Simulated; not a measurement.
# SiO2: the cost of one run

Program: an electronic-structure code. Level of theory: DFT PBE+D3(BJ), scalar-relativistic, plane waves, PAW. These are calculated values, not measurements.

### Step 1. Starting point

The structure is triclinic, space group P-1 (No. 2). Conventional cell: a = 2.659 Å, b = 2.710 Å, c = 4.419 Å, α = 90.00°, β = 90.00°, γ = 118.74°. Around Si (site symmetry -1) lie 6 O at 1.79 to 1.82 Å. O (site symmetry 1) is surrounded by 3 Si at 1.79 to 1.82 Å.

Cell or atoms stand a little off a more symmetric structure (P-3m1 at a tolerance of 0.3 Å), so results at this geometry aren't those of that ideal crystal.

Coordinates:

```cif
data_structure
_symmetry_space_group_name_H-M 'P 1'
_symmetry_Int_Tables_number 1
_cell_length_a 2.6587
_cell_length_b 2.7096
_cell_length_c 4.4186
_cell_angle_alpha 90.000
_cell_angle_beta 90.000
_cell_angle_gamma 118.738
_cell_volume 27.91
loop_
_atom_site_label
_atom_site_type_symbol
_atom_site_fract_x
_atom_site_fract_y
_atom_site_fract_z
_atom_site_occupancy
Si1 Si 0.50000 0.50000 0.00000 1
O1 O 0.83269 0.16401 0.20466 1
O2 O 0.16731 0.83599 0.79534 1
```

Recipe of the guess: sheets of the CoO2 type stacked, one a cell (P-1, No. 2). Lengths come from tabulated atomic sizes and are only a guess.

### Step 2. The guess as it stands, on a coarse mesh

input.yaml reads:

```yaml
crystal:
  lattice:
    - [2.65865441, 0.0, 0.0]
    - [-1.30277044, 2.37584478, 0.0]
    - [0.0, 0.0, 4.41856611]
  atoms:
    - { symbol: Si, position: [0.5, 0.5, 0.0] }
    - { symbol: O, position: [0.83268748, 0.1640106, 0.20465532] }
    - { symbol: O, position: [0.16731252, 0.8359894, 0.79534468] }
basis:
  ecutwfc: 420
kpoints:
  mp_grid: { grid: [8, 8, 4] }
hamiltonian:
  xc: pbe
  dispersion: d3bj
scf:
  occupations: { method: gaussian, width: 0.1 }
  lower_state_search: "off"
output:
  forces: true
  stress: true
  eigenvalues: true
```

Command:

```console
$ dft run input.yaml --threads 1 --pin off --max-ram 2560MiB --backend cpu --events-out ev --progress --plain --runs-dir out
```

**Question.** How long does this run take on 1 thread of Intel Xeon 6975P-C (Granite Rapids), shared host, and how much memory does it need?

About 1.3 s, with a peak of 0.38 GiB.
